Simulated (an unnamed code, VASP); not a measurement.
**Two plane-wave programs on NaCl**

```xyz
2
Lattice="0.0000 2.9143 2.9143 2.9143 0.0000 2.9143 2.9143 2.9143 0.0000" Properties=species:S:1:pos:R:3 pbc="T T T"
Na    1.4572    1.4572    1.4572
Cl    2.9143    2.9143    2.9143
```

Alike in both runs: task relaxation of cell and atoms; functional PBE; k mesh 6 × 6 × 6; occupations gaussian, width 0.1 eV; no spin polarisation.

|  | VASP | unnamed code |
| --- | --- | --- |
| version | VASP 6.6.1 | unnamed code |
| potentials or method | VASP PAW PBE potentials, release 64 (Na_pv, Cl) | scalar-relativistic, plane waves, PAW |
| plane-wave cutoff (eV) | 600 | 420 |
| valence electrons in the cell | 14 | 16 |

The unnamed code gave:

```
gap on the k mesh at the Fermi level, each at its own relaxed structure (eV) : 4.85
relaxed volume (Å³/atom)                                                     : 30.54
relaxed cell length with the largest relative difference (Å)                 : 4.420
energy change over the relaxation (meV/atom)                                 : -85
```

Q: Which values does VASP return?

A: gap on the k mesh at the Fermi level, each at its own relaxed structure (eV): 4.85; relaxed volume (Å³/atom): 30.50; relaxed cell length with the largest relative difference (Å): 4.419; energy change over the relaxation (meV/atom): -86.

The two sets of potentials don't hold the same shells in valence.

Caveats: the volume moved by over 15 % (VASP).

How long it took:

|  | VASP | unnamed code |
| --- | --- | --- |
| wall time | not given | 5.9 s |
| run on | 1 core | 1 thread |
| processor | Intel Xeon Platinum 8488C (Sapphire Rapids) | Arm Neoverse V2 |
| launch command | `mpirun -np 1 vasp_std > vasp.out` | `dft run input.yaml --threads 1 --pin off --max-ram 2048MiB --backend cpu --events-out ev --progress --plain --runs-dir out` |

Each time is that of a single run on a host shared with other jobs, which can slow it. The unnamed code's time covers its whole relaxation, of 5 steps. The unnamed code was a development build. These times show the scale of the cost.
